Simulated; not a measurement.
**CaZn2As2 (element-swapped structure): how the settings move a single-point run**

How sensitive is a single-point run of CaZn2As2 (element-swapped structure) to its settings? A reference run comes first, then four runs with altered input.

Computed with an electronic-structure code (reference: DFT r2SCAN, plane waves, PAW, scalar-relativistic, no spin polarisation, unless a step's input says otherwise).

### Step 1. Starting point

Symmetry: P-3m1, No. 164, trigonal system. The conventional cell has a = 4.177 Å, b = 4.177 Å, c = 7.072 Å, α = 90.00°, β = 90.00°, γ = 120.00°. Zn (site symmetry 3m) is surrounded by 4 As at 2.53 to 2.63 Å. As (site symmetry 3m) is surrounded by 4 Zn at 2.53 to 2.63 Å and 3 Ca at 3.04 Å. Ca (site symmetry -3m) has 6 As at 3.04 Å as nearest neighbours.

As a file:

```cif
data_structure
_symmetry_space_group_name_H-M 'P 1'
_symmetry_Int_Tables_number 1
_cell_length_a 4.1772
_cell_length_b 4.1772
_cell_length_c 7.0717
_cell_angle_alpha 90.000
_cell_angle_beta 90.000
_cell_angle_gamma 60.000
_cell_volume 106.86
loop_
_atom_site_label
_atom_site_type_symbol
_atom_site_fract_x
_atom_site_fract_y
_atom_site_fract_z
_atom_site_occupancy
Zn1 Zn 0.33330 0.33340 0.63180 1
Zn2 Zn 0.66670 0.66660 0.36820 1
As1 As 0.33330 0.33340 0.26060 1
As2 As 0.66670 0.66660 0.73940 1
Ca1 Ca 0.00000 0.00000 0.00000 1
```

### Step 2. The reference run

Input file input.yaml:

```yaml
crystal:
  lattice:
    - [2.088603, 3.617566, 0.0]
    - [-2.088603, 3.617566, 0.0]
    - [0.0, 0.0, 7.071664]
  atoms:
    - { symbol: Zn, position: [0.3333, 0.3334, 0.6318] }
    - { symbol: Zn, position: [0.6667, 0.6666, 0.3682] }
    - { symbol: As, position: [0.3333, 0.3334, 0.2606] }
    - { symbol: As, position: [0.6667, 0.6666, 0.7394] }
    - { symbol: Ca, position: [0.0, 0.0, 0.0] }
  symmetry: { tolerance: 0.0003 }
kpoints:
  mp_grid: { grid: [5, 5, 3], shift: [0, 0, 0] }
magnetization:
  spin_polarized: false
scf:
  occupations: { method: tetrahedron }
hamiltonian:
  pseudopotentials: { kind: paw }
  xc: r2scan
basis:
  ecutwfc: 500
output:
  forces: true
  stress: true
  eigenvalues: true
```

Started as:

```bash
$ dft run input.yaml --threads 1 --pin off --max-ram 2560MiB --backend cpu --events-out ev --progress --plain --runs-dir out
```

Output (excerpt; [...] marks lines left out):

```text
Warning: output.forces, output.stress, relax.cell or npt_langevin: where a Kohn–Sham band that disperses or a degenerate level is filled in part under the method tetrahedron, the forces or the stress that this run publishes need not agree with its energy (scf.occupations.method in the [...]
Warning: the atoms were moved onto the symmetric positions of the space group found under crystal.symmetry.tolerance 3.0e-4 (fractional; no operation is sought that the atoms, as they stand in a round, miss by more than twice it, and no atom is moved by as much as it), and the run uses [...]
Warning: RAYON_NUM_THREADS=1 ignored (pool sized by the plan → 1); use --threads N
band count auto-derived: 40 (N_el = 64.0; filled up to band 32; 39 by the electrons, moments and atoms)
[...]
Pseudopotentials: kind: paw
Pseudopotential: Zn, paw, valence charge 12, recommended cutoff 500 eV (meta_gga), Zn.paw
Pseudopotential: As, paw, valence charge 15, recommended cutoff 500 eV (meta_gga), As.paw
Pseudopotential: Ca, paw, valence charge 10, recommended cutoff 500 eV (meta_gga), Ca.paw
Functional definition: r2SCAN
[...]
Crystal: 5 atoms, lattice volume = 106.862 Å³
Basis set: ecut = 500 eV, 2695 PW (Γ), exchange–correlation on 128×128×216 points (64 copies of the dense FFT grid, shifted against one another)
Bands: 40, of which v1, the nominal top of the filled ones, is band 32 counted from 1 (31 counted from 0)
Symmetry: 12 space group operations
Space group: P-3m1 (ITA 164), of the structure as read, at distance tolerance 1.4e-3 Å
k-points: 12 of 75
[...]
SCF iter   1: F=—  HF=-18206.123293 eV  |F-HF|=—  |Δ(HF+E_count)|=         —  Δρ=1.40e-2  dr2=1.38e-1  dr2_τ=1.15e-2  ethr=1.77e-3  ⟨swp⟩=8.1  Hψ=2186  notcnv=0
[...]
SCF iter   8: F=-18206.147306 eV  HF=-18206.147306 eV  |F-HF|=3.81e-9  |Δ(HF+E_count)|=   1.88e-7  Δρ=4.56e-6  dr2=3.23e-8  dr2_τ=8.93e-10  ethr=1.56e-10  ⟨swp⟩=7.2  Hψ=2044  notcnv=0
[...]
SCF converged after 8 iterations
Stability not checked: this state was not tested for a lower state beside it, because cold or Methfessel-Paxton smearing, or corrected tetrahedra, fill the levels in a way that the test cannot read (fill_not_monotonic; see scf.lower_state_search)
Free energy (F): -18206.147306 eV
[...]
E sigma→0 (E₀):  -18206.147306 eV
Fermi energy:    8.925694 eV
[...]
--- Forces (eV/Å), atoms counted from 1 ---
  atom   1  Zn    -0.00000000     0.00000000    -0.03614458
  atom   2  Zn     0.00000000    -0.00000000     0.03614458
  atom   3  As     0.00000000     0.00000000     0.02598680
  atom   4  As    -0.00000000    -0.00000000    -0.02598680
  atom   5  Ca     0.00000000    -0.00000000     0.00000000
[...]
--- Stress (GPa, compression-positive) ---
       -1.513278       0.000000       0.000000
        0.000000      -1.513278      -0.000000
        0.000000       0.000000      -1.899545
  P = ⅓ Tr σ = -1.6420 GPa (-16.420 kbar)
--- Band table (eV; the first three rows and the last of 12) ---
[...]
```

It took 11 s on 1 thread of Arm Neoverse V1, shared host; peak memory 0.62 GiB.

### Step 3. Variant: mp_grid.grid [8, 8, 4], n_extra_bands 2, pseudopotentials.kind nc, pseudopotentials.accuracy standard

input.yaml, as its differences from that of step 2:

```diff
@@ -13,3 +13,3 @@
 kpoints:
-  mp_grid: { grid: [5, 5, 3], shift: [0, 0, 0] }
+  mp_grid: { grid: [8, 8, 4], shift: [0, 0, 0] }
 magnetization:
@@ -18,4 +18,5 @@
   occupations: { method: tetrahedron }
+  n_extra_bands: 2
 hamiltonian:
-  pseudopotentials: { kind: paw }
+  pseudopotentials: { kind: nc, accuracy: standard }
   xc: r2scan
```

Started as:

```bash
$ dft run input.yaml --threads 1 --pin off --max-ram 2560MiB --backend cpu --events-out ev --progress --plain --runs-dir out
```

Output (excerpt; [...] marks lines left out):

```text
Warning: output.forces, output.stress, relax.cell or npt_langevin: where a Kohn–Sham band that disperses or a degenerate level is filled in part under the method tetrahedron, the forces or the stress that this run publishes need not agree with its energy (scf.occupations.method in the [...]
Warning: the atoms were moved onto the symmetric positions of the space group found under crystal.symmetry.tolerance 3.0e-4 (fractional; no operation is sought that the atoms, as they stand in a round, miss by more than twice it, and no atom is moved by as much as it), and the run uses [...]
Warning: basis.ecutwfc = 500 eV is below the records' recommended 1142.878222 eV, and the density's cutoff is lower with it unless basis.ecutrho_ratio is high enough to keep the records' density cutoff: compare with a run at a higher cutoff
Warning: hamiltonian.xc reads the kinetic-energy density τ on the library's norm-conserving files, and those of Zn, As, Ca were made for PBE. This build holds files of Zn, As, Ca that were made for r²SCAN, which a deck under this functional can read where it names no table [...]
Warning: RAYON_NUM_THREADS=1 ignored (pool sized by the plan → 1); use --threads N
scf.n_extra_bands = 2 over 40 filled bands (N_el = 80.0): the run solves 42 bands
[...]
Pseudopotentials: kind: nc
[...]
Bands: 42, of which v1, the nominal top of the filled ones, is band 40 counted from 1 (39 counted from 0)
Symmetry: 12 space group operations
Space group: P-3m1 (ITA 164), of the structure as read, at distance tolerance 1.4e-3 Å
k-points: 35 of 256
[...]
SCF iter   1: F=—  HF=-18026.855390 eV  |F-HF|=—  |Δ(HF+E_count)|=         —  Δρ=5.84e-1  dr2=1.16e2  dr2_τ=2.14e3  ethr=3.10e-3  ⟨swp⟩=9.0  Hψ=8183  notcnv=0
[...]
SCF iter  11: F=-17976.751105 eV  HF=-17976.751105 eV  |F-HF|=3.46e-10  |Δ(HF+E_count)|=   2.18e-8  Δρ=2.72e-6  dr2=7.56e-9  dr2_τ=2.97e-8  ethr=1.25e-10  ⟨swp⟩=4.7  Hψ=5573  notcnv=0
[...]
SCF converged after 11 iterations
Stability not checked: this state was not tested for a lower state beside it, because cold or Methfessel-Paxton smearing, or corrected tetrahedra, fill the levels in a way that the test cannot read (fill_not_monotonic; see scf.lower_state_search)
Free energy (F): -17976.751105 eV
[...]
E sigma→0 (E₀):  -17976.751105 eV
Fermi energy:    10.205131 eV
[...]
--- Forces (eV/Å), atoms counted from 1 ---
  atom   1  Zn     0.00000000     0.00000000     0.35345926
  atom   2  Zn     0.00000000    -0.00000000    -0.35345926
  atom   3  As    -0.00000000     0.00000000    -0.20226945
  atom   4  As     0.00000000    -0.00000000     0.20226945
  atom   5  Ca     0.00000000    -0.00000000     0.00000000
[...]
--- Stress (GPa, compression-positive) ---
       -7.166231      -0.000000      -0.000000
       -0.000000      -7.166231       0.000000
       -0.000000       0.000000      -4.236239
  P = ⅓ Tr σ = -6.1896 GPa (-61.896 kbar)
--- Band table (eV; the first three rows and the last of 35) ---
[...]
```

It took 28 s on 1 thread of Arm Neoverse V1, shared host; peak memory 0.54 GiB.

After a change of potentials the difference of the totals has no physical meaning; the pressure goes from -1.6 to -6.2 GPa, the gap on the mesh goes from 0.82 to 0.05 eV and the largest force goes from 0.04 to 0.35 eV/Å. The k-point mesh changed too. The cutoff is far under what these potentials recommend, so these values carry a basis error that can be large. Cost: 11 SCF cycles against 8, 28 s against 11 s.

### Step 4. Changed: chi_scale 0.1, ecutwfc 51.4 Ry, accuracy medium

input.yaml, as its differences from that of step 2:

```diff
@@ -18,2 +18,3 @@
   occupations: { method: tetrahedron }
+  initial_density: { chi_scale: 0.1 }
 hamiltonian:
@@ -22,3 +23,3 @@
 basis:
-  ecutwfc: 500
+  ecutwfc: "51.4 Ry"
 output:
@@ -27 +28,2 @@
   eigenvalues: true
+accuracy: medium
```

Started as:

```bash
$ dft run input.yaml --threads 1 --pin off --max-ram 2560MiB --backend cpu --events-out ev --progress --plain --runs-dir out
```

Output (excerpt; [...] marks lines left out):

```text
Warning: output.forces, output.stress, relax.cell or npt_langevin: where a Kohn–Sham band that disperses or a degenerate level is filled in part under the method tetrahedron, the forces or the stress that this run publishes need not agree with its energy (scf.occupations.method in the [...]
Warning: the atoms were moved onto the symmetric positions of the space group found under crystal.symmetry.tolerance 3.0e-4 (fractional; no operation is sought that the atoms, as they stand in a round, miss by more than twice it, and no atom is moved by as much as it), and the run uses [...]
Warning: RAYON_NUM_THREADS=1 ignored (pool sized by the plan → 1); use --threads N
band count auto-derived: 40 (N_el = 64.0; filled up to band 32; 39 by the electrons, moments and atoms)
[...]
Pseudopotentials: kind: paw
Pseudopotential: Zn, paw, valence charge 12, recommended cutoff 500 eV (meta_gga), Zn.paw
Pseudopotential: As, paw, valence charge 15, recommended cutoff 500 eV (meta_gga), As.paw
Pseudopotential: Ca, paw, valence charge 10, recommended cutoff 500 eV (meta_gga), Ca.paw
Functional definition: r2SCAN
[...]
Crystal: 5 atoms, lattice volume = 106.862 Å³
[...]
k-points: 12 of 75
[...]
SCF iter   1: F=—  HF=-18207.346848 eV  |F-HF|=—  |Δ(HF+E_count)|=         —  Δρ=4.68e-2  dr2=7.89e0  dr2_τ=7.84e-2  ethr=3.10e-3  ⟨swp⟩=9.0  Hψ=2420  notcnv=0
[...]
SCF iter  10: F=-18206.150634 eV  HF=-18206.150634 eV  |F-HF|=1.93e-8  |Δ(HF+E_count)|=   2.11e-8  Δρ=5.98e-6  dr2=6.81e-8  dr2_τ=5.00e-10  ethr=1.56e-10  ⟨swp⟩=9.7  Hψ=2962  notcnv=0
[...]
SCF converged after 10 iterations
Stability not checked: this state was not tested for a lower state beside it, because cold or Methfessel-Paxton smearing, or corrected tetrahedra, fill the levels in a way that the test cannot read (fill_not_monotonic; see scf.lower_state_search)
Free energy (F): -18206.150634 eV
[...]
E sigma→0 (E₀):  -18206.150634 eV
Fermi energy:    8.925505 eV
[...]
--- Forces (eV/Å), atoms counted from 1 ---
  atom   1  Zn     0.00000000     0.00000000    -0.03593978
  atom   2  Zn     0.00000000     0.00000000     0.03593978
  atom   3  As     0.00000000     0.00000000     0.02583611
  atom   4  As    -0.00000000    -0.00000000    -0.02583611
  atom   5  Ca     0.00000000     0.00000000     0.00000000
[...]
--- Stress (GPa, compression-positive) ---
       -1.516032       0.000000       0.000000
       -0.000000      -1.516032      -0.000000
        0.000000       0.000000      -1.902430
  P = ⅓ Tr σ = -1.6448 GPa (-16.448 kbar)
--- Band table (eV; the first three rows and the last of 12) ---
[...]
```

Run time: 17 s. Hardware: 1 thread of Arm Neoverse V1, shared host; peak memory 0.88 GiB.

Changing the start, cutoff and accuracy level moves the energy by -0.7 meV/atom. Cost: 10 SCF cycles against 8, 17 s against 11 s.

### Step 5. Changing settings: mp_grid.grid [2, 2, 1]

input.yaml, as its differences from that of step 2:

```diff
@@ -13,3 +13,3 @@
 kpoints:
-  mp_grid: { grid: [5, 5, 3], shift: [0, 0, 0] }
+  mp_grid: { grid: [2, 2, 1], shift: [0, 0, 0] }
 magnetization:
```

Started as:

```bash
$ dft run input.yaml --threads 1 --pin off --max-ram 2560MiB --backend cpu --events-out ev --progress --plain --runs-dir out
```

Output (excerpt; [...] marks lines left out):

```text
Warning: output.forces, output.stress, relax.cell or npt_langevin: where a Kohn–Sham band that disperses or a degenerate level is filled in part under the method tetrahedron, the forces or the stress that this run publishes need not agree with its energy (scf.occupations.method in the [...]
Warning: the atoms were moved onto the symmetric positions of the space group found under crystal.symmetry.tolerance 3.0e-4 (fractional; no operation is sought that the atoms, as they stand in a round, miss by more than twice it, and no atom is moved by as much as it), and the run uses [...]
Warning: RAYON_NUM_THREADS=1 ignored (pool sized by the plan → 1); use --threads N
band count auto-derived: 44 (N_el = 64.0; filled up to band 32; 39 by the electrons, moments and atoms)
[...]
Pseudopotentials: kind: paw
Pseudopotential: Zn, paw, valence charge 12, recommended cutoff 500 eV (meta_gga), Zn.paw
Pseudopotential: As, paw, valence charge 15, recommended cutoff 500 eV (meta_gga), As.paw
Pseudopotential: Ca, paw, valence charge 10, recommended cutoff 500 eV (meta_gga), Ca.paw
Functional definition: r2SCAN
[...]
Crystal: 5 atoms, lattice volume = 106.862 Å³
[...]
k-points: 2 of 4
[...]
SCF iter   1: F=—  HF=-18204.503596 eV  |F-HF|=—  |Δ(HF+E_count)|=         —  Δρ=1.70e-2  dr2=2.65e-1  dr2_τ=1.79e-2  ethr=1.77e-3  ⟨swp⟩=8.0  Hψ=421  notcnv=0  defer=1
[...]
SCF iter   9: F=-18204.536393 eV  HF=-18204.536393 eV  |F-HF|=9.24e-10  |Δ(HF+E_count)|=   1.22e-7  Δρ=2.16e-6  dr2=6.48e-9  dr2_τ=2.84e-10  ethr=1.56e-10  ⟨swp⟩=8.5  Hψ=360  notcnv=0
[...]
SCF converged after 9 iterations
Stability not checked: this state was not tested for a lower state beside it, because cold or Methfessel-Paxton smearing, or corrected tetrahedra, fill the levels in a way that the test cannot read (fill_not_monotonic; see scf.lower_state_search)
Free energy (F): -18204.536393 eV
[...]
E sigma→0 (E₀):  -18204.536393 eV
Fermi energy:    9.020603 eV
[...]
--- Forces (eV/Å), atoms counted from 1 ---
  atom   1  Zn     0.00000000     0.00000000    -0.09397441
  atom   2  Zn     0.00000000    -0.00000000     0.09397441
  atom   3  As    -0.00000000     0.00000000    -0.37593533
  atom   4  As     0.00000000    -0.00000000     0.37593533
  atom   5  Ca     0.00000000    -0.00000000     0.00000000
[...]
--- Stress (GPa, compression-positive) ---
        2.681694       0.000000       0.000000
        0.000000       2.681694       0.000000
        0.000000       0.000000      -6.454194
  P = ⅓ Tr σ = -0.3636 GPa (-3.636 kbar)
--- Band table (eV) ---
[...]
```

Run time: 5.1 s. Hardware: 1 thread of Arm Neoverse V1, shared host; peak memory 0.55 GiB.

Changing the k-point mesh moves the energy by +322.2 meV/atom, and the pressure goes from -1.6 to -0.4 GPa, the gap on the mesh goes from 0.82 to 0.76 eV and the largest force goes from 0.04 to 0.38 eV/Å. The energy is not variational in the mesh, so the sign tells nothing. A gap read on a mesh depends on which points the mesh holds, and a coarse mesh shifts the density too. Cost: 9 SCF cycles against 8, 5.1 s against 11 s. These settings are too coarse to quote as the system's properties.

### Step 6. Variant: mixing.algorithm broyden, mixing.beta 0.3

input.yaml, as its differences from that of step 2:

```diff
@@ -18,2 +18,3 @@
   occupations: { method: tetrahedron }
+  mixing: { algorithm: broyden, beta: 0.3 }
 hamiltonian:
```

Started as:

```bash
$ dft run input.yaml --threads 1 --pin off --max-ram 2560MiB --backend cpu --events-out ev --progress --plain --runs-dir out
```

Output (excerpt; [...] marks lines left out):

```text
Warning: output.forces, output.stress, relax.cell or npt_langevin: where a Kohn–Sham band that disperses or a degenerate level is filled in part under the method tetrahedron, the forces or the stress that this run publishes need not agree with its energy (scf.occupations.method in the [...]
Warning: the atoms were moved onto the symmetric positions of the space group found under crystal.symmetry.tolerance 3.0e-4 (fractional; no operation is sought that the atoms, as they stand in a round, miss by more than twice it, and no atom is moved by as much as it), and the run uses [...]
Warning: RAYON_NUM_THREADS=1 ignored (pool sized by the plan → 1); use --threads N
band count auto-derived: 40 (N_el = 64.0; filled up to band 32; 39 by the electrons, moments and atoms)
[...]
Pseudopotentials: kind: paw
Pseudopotential: Zn, paw, valence charge 12, recommended cutoff 500 eV (meta_gga), Zn.paw
Pseudopotential: As, paw, valence charge 15, recommended cutoff 500 eV (meta_gga), As.paw
Pseudopotential: Ca, paw, valence charge 10, recommended cutoff 500 eV (meta_gga), Ca.paw
Functional definition: r2SCAN
[...]
Crystal: 5 atoms, lattice volume = 106.862 Å³
[...]
k-points: 12 of 75
[...]
SCF iter   1: F=—  HF=-18206.123293 eV  |F-HF|=—  |Δ(HF+E_count)|=         —  Δρ=1.40e-2  dr2=1.38e-1  dr2_τ=1.15e-2  ethr=1.77e-3  ⟨swp⟩=8.1  Hψ=2186  notcnv=0
[...]
SCF iter  11: F=-18206.147306 eV  HF=-18206.147306 eV  |F-HF|=2.15e-8  |Δ(HF+E_count)|=   5.45e-8  Δρ=4.49e-6  dr2=1.82e-8  dr2_τ=2.14e-10  ethr=9.73e-11  ⟨swp⟩=4.0  Hψ=1644  notcnv=0
[...]
SCF converged after 11 iterations
Stability not checked: this state was not tested for a lower state beside it, because cold or Methfessel-Paxton smearing, or corrected tetrahedra, fill the levels in a way that the test cannot read (fill_not_monotonic; see scf.lower_state_search)
Free energy (F): -18206.147306 eV
[...]
E sigma→0 (E₀):  -18206.147306 eV
Fermi energy:    8.925664 eV
[...]
--- Forces (eV/Å), atoms counted from 1 ---
  atom   1  Zn    -0.00000000     0.00000000    -0.03612937
  atom   2  Zn     0.00000000     0.00000000     0.03612937
  atom   3  As     0.00000000     0.00000000     0.02597868
  atom   4  As    -0.00000000     0.00000000    -0.02597868
  atom   5  Ca     0.00000000    -0.00000000     0.00000000
[...]
--- Stress (GPa, compression-positive) ---
       -1.512990       0.000000       0.000000
       -0.000000      -1.512990      -0.000000
        0.000000      -0.000000      -1.899377
  P = ⅓ Tr σ = -1.6418 GPa (-16.418 kbar)
--- Band table (eV; the first three rows and the last of 12) ---
[...]
```

Run time: 13 s. Hardware: 1 thread of Arm Neoverse V1, shared host; peak memory 0.63 GiB.

With the changed mixing the energy agrees within 0.5 meV/atom. Cost: 11 SCF cycles against 8.

### Step 7. Comparison

```
                                                                                                     run     ending    energy change  pressure (GPa)  gap (eV)  force (eV/Å)  cycles   time
                                                                                               reference  converged                0            -1.6      0.82          0.04       8   11 s
1: mp_grid.grid [8, 8, 4], n_extra_bands 2, pseudopotentials.kind nc, pseudopotentials.accuracy standard  converged   not comparable            -6.2      0.05          0.35      11   28 s
                                                      2: chi_scale 0.1, ecutwfc 51.4 Ry, accuracy medium  converged    -0.7 meV/atom            -1.6      0.82          0.04      10   17 s
                                                                               3: mp_grid.grid [2, 2, 1]  converged  +322.2 meV/atom            -0.4      0.76          0.38       9  5.1 s
                                                            4: mixing.algorithm broyden, mixing.beta 0.3  converged     0.0 meV/atom            -1.6      0.82          0.04      11   13 s
```

Residual by cycle in the longest SCF loop of each run; runs are numbered as in the table. The quantity is the density residual dr2, in eV.

```
cycle  reference    run 1    run 2   run 3    run 4
    1      0.138      116     7.89   0.265    0.138
    2     0.0113     18.9     1.12  0.0574   0.0373
    3    0.00758     1.02    0.104  0.0208   0.0074
    4     0.0013      0.2   0.0325  0.0012  0.00109
    5     8.1e-5    0.024  0.00442  3.0e-4   2.1e-4
    6     1.2e-5  0.00214   7.2e-4  1.8e-5   3.5e-5
    7     3.0e-7   1.1e-4   1.3e-4  2.2e-6   9.6e-6
    8     3.2e-8   1.3e-5   1.3e-5  1.9e-7   1.4e-6
    9          -   1.5e-6   1.2e-6  6.5e-9   1.8e-7
   10          -   1.5e-7   6.8e-8       -   6.2e-8
   11          -   7.6e-9        -       -   1.8e-8
```

Of the converged runs whose energies compare with the reference's, «mp_grid.grid [2, 2, 1]» moves the energy most (+322.2 meV/atom) and «mixing.algorithm broyden, mixing.beta 0.3» least (0.0 meV/atom). Run 1 ran under the cutoff that the potentials recommend, as the log warns, so basis error is mixed into its values, and swamps them where the cutoff is far short. Of the variants the dearest is «mp_grid.grid [8, 8, 4], n_extra_bands 2, pseudopotentials.kind nc, pseudopotentials.accuracy standard» (28 s), the cheapest «mp_grid.grid [2, 2, 1]» (5.1 s), on a shared host.

Caveats on the reference run: the structure is made up and not relaxed.

These are semilocal Kohn-Sham gaps, which aren't the measured quantity. Such gaps usually fall short of the measured ones.
